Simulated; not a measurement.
Computed with DFT PBE, scalar-relativistic, plane waves, PAW. All cells share a 420 eV cutoff and Γ-centred k meshes spaced at most about 0.3 Å⁻¹ (about 0.25 or finer for metals, 2π included). Spin is collinear in cells that carry moments; the others ran without spin or lost their moments.

These are static total energies at zero pressure.

Two relaxed structures of La₄NbO₃:

A. (no moments)

```
CELL_PARAMETERS angstrom
1.85819 1.07283 14.98114
-1.85819 1.07283 14.98114
0.00000 -2.14565 14.98114
ATOMIC_POSITIONS crystal
La 0.10961 0.10961 0.10961
La 0.89039 0.89039 0.89039
La 0.29951 0.29951 0.29951
La 0.70049 0.70049 0.70049
Nb 0.50000 0.50000 0.50000
O 0.24841 0.24841 0.24841
O 0.75159 0.75159 0.75159
O 0.00000 0.00000 0.00000
```

B. (parallel moments up to 1.2 μB)

```
CELL_PARAMETERS angstrom
3.78880 0.00000 0.00000
-1.89440 3.28119 0.00000
0.00000 0.00000 14.51916
ATOMIC_POSITIONS crystal
La 0.33333 0.66667 0.10635
La 0.66667 0.33333 0.34006
La 0.66667 0.33333 0.89365
La 0.33333 0.66667 0.65994
Nb 0.00000 0.00000 0.50000
O 0.66667 0.33333 0.16930
O 0.33333 0.66667 0.83070
O 0.00000 0.00000 0.00000
```

Problem. Which form is favoured at zero pressure, and by what margin per atom?

Solution. B is lower, by 116 meV/atom. A has space group R-3m (No. 166), 22.4 Å³/atom and no gap on its mesh; B has space group P-3m1 (No. 164), 22.6 Å³/atom and no gap. Counting O atoms around La and Nb (those within 1.25 times the shortest such distance or 1.15 times the sum of covalent radii, 1.27 where that leaves under three; a plus sign parts nearer from farther groups; the shortest distance is added where it exceeds 1.18 times the sum of covalent radii; a slash parts the counts of unlike sites), A has La 3/1+3, Nb 6 from 4.3 Å and B has La 1/3+3, Nb 6+6 from 5.3 Å. Their magnetic states differ too, which can make part of the margin. Both come from invented guesses. The lowest form computed isn't among them: it has space group R-3m (No. 166), 20.1 Å³/atom and lies 9 meV/atom below the best shown.

In R-3m an odd number of electrons in the primitive cell allows no gap without spin; a larger cell or a magnetic state could open one. A magnetic state wasn't ruled out in cells without spin, among them R-3m. The magnetic state reached may not be the lowest. Cells relaxed within their symmetry can be saddle points. Some structure types and database cells were kept out of the candidates from the start, so a known form may be missing.
